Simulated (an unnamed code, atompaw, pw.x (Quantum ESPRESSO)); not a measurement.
# nitrogen: does the PAW (atompaw) potential hold in the solid?

- Element: nitrogen (N)
- Generator: atompaw 4.2.0.5
- Type: PAW
- Functional: PBE
- Relativity: scalar-relativistic
- Frozen core: [He]
- Valence charge: 5
- Reference configuration: 2s2 2p3
- Partial waves: 2s (bound): rc 0.90 bohr; 2s channel at -0.75 Ry: rc 0.90 bohr; 2p (bound): rc 2.70 bohr; 2p channel at 0.65 Ry: rc 2.70 bohr; 3d channel at -0.15 Ry: rc 2.25 bohr; 3d channel at 1.3 Ry: rc 2.70 bohr
- Local potential: bessel scheme, radius 1.90 bohr
- Core correction: smooth core density matched at 1.80 bohr
- Augmentation charge: besselshape compensation charge, radius 2.15 bohr; PAW radius 2.70 bohr; waves and projectors: custom polynom vanderbiltortho

Atomic tests: cutoffs needed: 50 Ry and 70 Ry (the cutoffs (Ry, on a coarse ladder) from which the occupation-weighted sum of valence levels, in a spherical-Bessel basis at the reference potential, stays within 10 and 1 mRy of its value at 400 Ry); ghost test: no extra level below or beside the all-electron valence levels (s, p, d, f tested) (spherical-Bessel basis up to 400 Ry, 20 bohr box); lowest eigenvalue of the overlap operator: 0.58 (s channel).

Crystal test: bcc N in pw.x 7.5, no spin, 18³ k-points, Fermi–Dirac smearing 0.01 Ry, cutoffs 85/850 Ry. The reference is all-electron LAPW (unnamed code) with the same functional, mesh and smearing; V0 and B0 come from Birch–Murnaghan fits to the pressures at five volumes. Errors are pseudo minus all-electron; Δ is the rms difference of the E(V) curves that follow from these fits, minima aligned, over ±6 % about the mean V0. Mesh and smearing are coarse, so the numbers serve the comparison and aren't converged zero-temperature values; the lattice is a test structure that the element need not adopt. Spin polarisation is left out.

```
V (Å³/atom)  P all-electron (GPa)  P pseudo (GPa)
      6.885                 10.40           17.77
      7.066                  4.82           10.85
      7.247                 -0.09            4.97
      7.428                 -4.43           -0.20
      7.609                 -8.24           -4.80
```

All-electron: a0 = 2.438 Å (V0 = 7.24 Å³/atom), B0 = 184.8 GPa.

Pseudopotential: mean pressure error (GPa): +5.23; a0 (Å): 2.457; a0 error (%): +0.80; B0 error (%): +8.3; Δ (meV/atom): 7.7. The largest radius (2.70 bohr) exceeds half the bond length (2.00 bohr), so the spheres overlap, which is one possible source of error among others. This is a poor potential for the solid.

**Question.** At the middle volume, how do free energy and pressure move when the wave cutoff is lowered (ecutrho held at 850 Ry)?

**Answer.**

```
cutoff (Ry)  shift of F (meV/atom)  shift of P (GPa)
         38                 +498.5            -27.55
         51                 +110.8            -11.18
         68                   +5.5             -1.35
```

The run at the middle volume (195 k-points, 10 iterations) took about 21 s on one core of a shared host (AMD EPYC 9R45 96-Core Processor, 96 threads, 376 GiB, load 72).
